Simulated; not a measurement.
The guess for BeB2 was made by a generator: random cell by space group and Wyckoff sites (P4mm, No. 99). Its size is a rough estimate.

```yaml
crystal:
  lattice:
    - [2.18919, 0.00000, 0.00000]
    - [0.00000, 2.18919, 0.00000]
    - [0.00000, 0.00000, 3.13110]
  atoms:
    - { symbol: Be, position: [0.00000, 0.00000, 0.25573] }
    - { symbol: B, position: [0.50000, 0.00000, 0.26676] }
    - { symbol: B, position: [0.00000, 0.50000, 0.26676] }
```

Method: DFT PBE, scalar-relativistic, plane waves, PAW. Cutoff 420 eV, Gaussian smearing, Γ-centred meshes. Cell and atoms relax first on a coarse mesh and then on a finer one. In between, the cell is made exact in the group found at 0.06 Å. In metals the finer mesh still leaves noise of several meV/atom or more. The steps can't lower the symmetry of their start. No spin polarisation.

A guess keeps its type if space group and coordination stay and the shape of the cell changes little (axis ratios within about 15 %, angles within 6°); the volume may change.

Task: Does it keep its structure type, or change into something else?

Result: It doesn't keep its type. The symmetry goes from P4mm (No. 99) to P4/mmm (No. 123). The volume per atom grows by 45.7 %, from 5.0 to 7.3 Å³. The shortest distance goes from 1.10 Å (Be–B) to 1.88 Å (B–B). Counting neighbours within 15 % of an atom's shortest distance, the start has B 2, Be 4 and the end B 8, Be 8. In detail, at the end around Be lie 8 B at 2.04 Å; B is surrounded by 4 B at 1.88 Å and 4 Be at 2.04 Å.

```
Be B
1.0
     2.66321    0.00000    0.00000
     0.00000    2.66321    0.00000
     0.00000    0.00000    3.08194
Be B
1 2
Direct
  0.00000 0.00000 0.50000
  0.50000 0.00000 0.00000
  0.00000 0.50000 0.00000
```

The last run used an 18×18×16 mesh (in the run's order of axes) for its 3-atom cell and Gaussian smearing of 0.10 eV. A later test with randomly moved atoms led to a structure 697 meV/atom lower, so this end is a saddle point or a shallow minimum.

Wall time of the runs with 3 atoms in the input, where recorded: PBE single point, 0.52 s; PBE cell relaxation (2 runs), 9.1 to 9.4 s each. They ran on one thread of AMD EPYC 9R45 (Zen 5). Launch command: `dft run input.yaml --threads 1 --pin off --max-ram 2560MiB --backend cpu --events-out ev --progress --plain --runs-dir out`. The times give a sense of scale, and aren't a controlled comparison. The hosts were shared, so the times are rough. The program was a development build.
